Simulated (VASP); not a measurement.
# Pd: saddle point by the improved dimer method

Pd, defect, 15 atoms in the cell. PBE, improved dimer method; PAW potentials Pd (PBE set).

Path: a Pd atom hops into a neighbouring Pd vacancy; Atoms free in the vibrations (from 0): 1, 9, 10, 11, 12.

## Input

INCAR.step1:
```
PREC = Accurate
ENCUT = 250
EDIFF = 1E-7
ISMEAR = 1
SIGMA = 0.1
LREAL = False
LASPH = True
NELM = 100
ALGO = Normal
LWAVE = False
LCHARG = False
ISYM = 0
KPAR = 8
IBRION = 2
NSW = 100
ISIF = 2
EDIFFG = -0.005
POTIM = 0.5
```

INCAR.step2, as INCAR.step1 but for:
```
- EDIFF = 1E-7
- EDIFFG = -0.005
+ EDIFF = 1E-6
+ EDIFFG = -0.02
```

INCAR.step3, as INCAR.step2 but for:
```
- IBRION = 2
- NSW = 100
- ISIF = 2
- POTIM = 0.5
+ IBRION = 44
+ NSW = 600
```

INCAR.step4, as INCAR.step3 but for:
```
- EDIFF = 1E-6
- IBRION = 44
- NSW = 600
- EDIFFG = -0.02
+ EDIFF = 1E-7
+ IBRION = 5
+ NFREE = 2
+ POTIM = 0.015
+ NSW = 1
```

KPOINTS:
```
k-points
0
Gamma
  4 4 2
```

POSCAR.step1:
```
Pd
1.0
    5.5673300916      0.0000000000      0.0000000000
   -2.7836650458      4.8214492906      0.0000000000
    0.0000000000      0.0000000000      9.2577860000
Pd
15
Direct
    0.1666666666      0.3333333334      0.6250000000
    0.1666666667      0.8333333334      0.1250000000
    0.1666666667      0.8333333334      0.6250000000
    0.6666666666      0.3333333334      0.1250000000
    0.6666666666      0.3333333334      0.6250000000
    0.6666666667      0.8333333334      0.1250000000
    0.6666666667      0.8333333334      0.6250000000
    0.3333333334      0.1666666666      0.3750000000
    0.3333333334      0.1666666666      0.8750000000
    0.3333333334      0.6666666666      0.3750000000
    0.3333333334      0.6666666666      0.8750000000
    0.8333333334      0.1666666666      0.3750000000
    0.8333333334      0.1666666666      0.8750000000
    0.8333333334      0.6666666666      0.3750000000
    0.8333333334      0.6666666666      0.8750000000
```

POSCAR.step2:
```
Pd
1.0
    5.5673300916      0.0000000000      0.0000000000
   -2.7836650458      4.8214492906      0.0000000000
    0.0000000000      0.0000000000      9.2577860000
Pd
15
Direct
    0.1666666666      0.3333333334      0.6250000000
    0.1666666667      0.3333333334      0.1250000000
    0.1666666667      0.8333333334      0.6250000000
    0.6666666666      0.3333333334      0.1250000000
    0.6666666666      0.3333333334      0.6250000000
    0.6666666667      0.8333333334      0.1250000000
    0.6666666667      0.8333333334      0.6250000000
    0.3333333334      0.1666666666      0.3750000000
    0.3333333334      0.1666666666      0.8750000000
    0.3333333334      0.6666666666      0.3750000000
    0.3333333334      0.6666666666      0.8750000000
    0.8333333334      0.1666666666      0.3750000000
    0.8333333334      0.1666666666      0.8750000000
    0.8333333334      0.6666666666      0.3750000000
    0.8333333334      0.6666666666      0.8750000000
```

POSCAR.step3:
```
Pd                                      
1.0
    5.5673300916      0.0000000000      0.0000000000
   -2.7836650458      4.8214492906      0.0000000000
    0.0000000000      0.0000000000      9.2577860000
Pd
15
Direct
    0.1689350178      0.3390563730      0.6258814384
    0.1624835648      0.5974975293      0.1246040465
    0.1592395256      0.8492632629      0.6231081197
    0.6678842804      0.3452957893      0.1242408899
    0.6637661499      0.3465991804      0.6227059272
    0.6771283129      0.8570692225      0.1244870886
    0.6697411366      0.8490805211      0.6250382402
    0.3384131716      0.1862728679      0.3685440230
    0.3321936850      0.1862539021      0.8845455156
    0.3350127718      0.6834862635      0.3776437464
    0.3326986331      0.6832876984      0.8764267955
    0.8351905438      0.1824119751      0.3737749150
    0.8248735181      0.1862681544      0.8755989122
    0.8274981170      0.6849556047      0.3740256067
    0.8290881398      0.6793439016      0.8775440767

   -0.0334435695      0.0603513285      0.0000039385
    0.4832825962     -0.8362251348     -0.0000015099
   -0.0356529719      0.0590757751     -0.0000044448
   -0.0338526473      0.0582130642     -0.0000019101
   -0.0355437536      0.0616900601      0.0000026082
   -0.0355014808      0.0610692611     -0.0000019751
   -0.0333344973      0.0578630973      0.0000026794
   -0.0312839729      0.0543202850      0.0001950528
   -0.0312842020      0.0543194411     -0.0001939693
   -0.0375881670      0.0652370997      0.0001969716
   -0.0375899816      0.0652379215     -0.0001953006
   -0.0377027986      0.0578928284      0.0083791117
   -0.0377028770      0.0578928870     -0.0083829270
   -0.0314013405      0.0615305293     -0.0090351764
   -0.0314003361      0.0615315565      0.0090368510
```

POSCAR.step4:
```
Pd
1.0
    5.5673300916      0.0000000000      0.0000000000
   -2.7836650458      4.8214492906      0.0000000000
    0.0000000000      0.0000000000      9.2577860000
Pd
15
Selective dynamics
Direct
    0.1754986239      0.3560682760      0.6252229549  F F F
    0.0984790051      0.5648554849      0.1251553650  T T T
    0.1753939647      0.8520127161      0.6251570786  F F F
    0.5481656445      0.2896883522      0.1251859110  F F F
    0.6795663125      0.3560868558      0.6252630616  F F F
    0.6804729596      0.8559668725      0.1252121638  F F F
    0.6827543169      0.8577369480      0.6252710866  F F F
    0.3370678186      0.1851499564      0.3817132825  F F F
    0.3371877617      0.1850800749      0.8686571661  F F F
    0.3563662055      0.6947946563      0.3774941614  T T T
    0.3566345994      0.6947611965      0.8729196597  T T T
    0.8489707334      0.1944390501      0.3659131765  T T T
    0.8492029150      0.1943630918      0.8845529223  T T T
    0.8489821794      0.6874980170      0.3659019862  F F F
    0.8494035281      0.6876406977      0.8845493654  F F F
```

POSCAR.step5:
```
Pd
1.0
    5.5673300916      0.0000000000      0.0000000000
   -2.7836650458      4.8214492906      0.0000000000
    0.0000000000      0.0000000000      9.2577860000
Pd
15
Selective dynamics
Direct
    0.1666667267      0.3333332316      0.6249994946  F F F
    0.1660175385      0.8330081469      0.1250003221  T T T
    0.1674132954      0.8337069104      0.6249998402  F F F
    0.6669912986      0.3339819255      0.1250003405  F F F
    0.6662932437      0.3325866562      0.6249998444  F F F
    0.6669912824      0.8330079965      0.1250003080  F F F
    0.6662936124      0.8337067477      0.6249998183  F F F
    0.3322997385      0.1677007624      0.3701884406  F F F
    0.3322996869      0.1677007710      0.8798115902  F F F
    0.3322995495      0.6645995371      0.3701887100  T T T
    0.3322996108      0.6645996700      0.8798114496  T T T
    0.8354004948      0.1677007297      0.3701885688  T T T
    0.8354005661      0.1677007579      0.8798114950  T T T
    0.8333334012      0.6666664715      0.3728703648  F F F
    0.8333332885      0.6666663521      0.8771294127  F F F
```

Commands (each step's output is kept before the next begins):
```
cat potpaw_PBE.64/Pd/POTCAR > POTCAR
cp INCAR.step1 INCAR
cp POSCAR.step1 POSCAR
mpirun -np 8 vasp_std > vasp.out
cp INCAR.step2 INCAR
cp POSCAR.step2 POSCAR
mpirun -np 8 vasp_std > vasp.out
# the block under the positions in POSCAR is the starting axis: the straight line between the two relaxed ends
cp INCAR.step3 INCAR
cp POSCAR.step3 POSCAR
mpirun -np 8 vasp_std > vasp.out
# POSCAR: the saddle point
cp INCAR.step4 INCAR
cp POSCAR.step4 POSCAR
mpirun -np 8 vasp_std > vasp.out
# POSCAR: the relaxed minimum
cp POSCAR.step5 POSCAR
mpirun -np 8 vasp_std > vasp.out
```

## Result

- Barrier (eV): 0.404
- Barrier with zero-point energies (eV): 0.402
- Imaginary frequency (cm⁻¹): 55
- Imaginary modes at the saddle: 1
- Attempt frequency (THz): 1.7
- Force evaluations of the dimer: 84
- Largest force left (eV/Å): 0.0185

Vibrations (cm⁻¹; a negative value is imaginary):

| Mode | Minimum | Saddle |
|---|---|---|
| 1 | 168 | 191 |
| 2 | 166 | 176 |
| 3 | 157 | 163 |
| 4 | 141 | 157 |
| 5 | 137 | 134 |
| 6 | 137 | 134 |
| 7 | 128 | 130 |
| 8 | 128 | 130 |
| 9 | 120 | 124 |
| 10 | 119 | 112 |
| 11 | 116 | 108 |
| 12 | 104 | 94 |
| 13 | 82 | 90 |
| 14 | 79 | 86 |
| 15 | 76 | -55 |

Harmonic rate, classical:

| Temperature (K) | Jumps per second |
|---|---|
| 300 | 2.8e+05 |
| 600 | 7e+08 |
| 900 | 9.5e+09 |

The cell is Pd (16 atoms) with one Pd atom missing.

Limits: the cell holds 15 atoms, so the vacancy or interstitial meets its own images and the barrier isn't that of a lone defect; the attempt frequency counts five atoms alone, the hopping one and four around it, while all others are held.

VASP 6.6.1 took 2813 s on 8 cores (Intel Xeon 6975P-C (Granite Rapids)), a shared host.
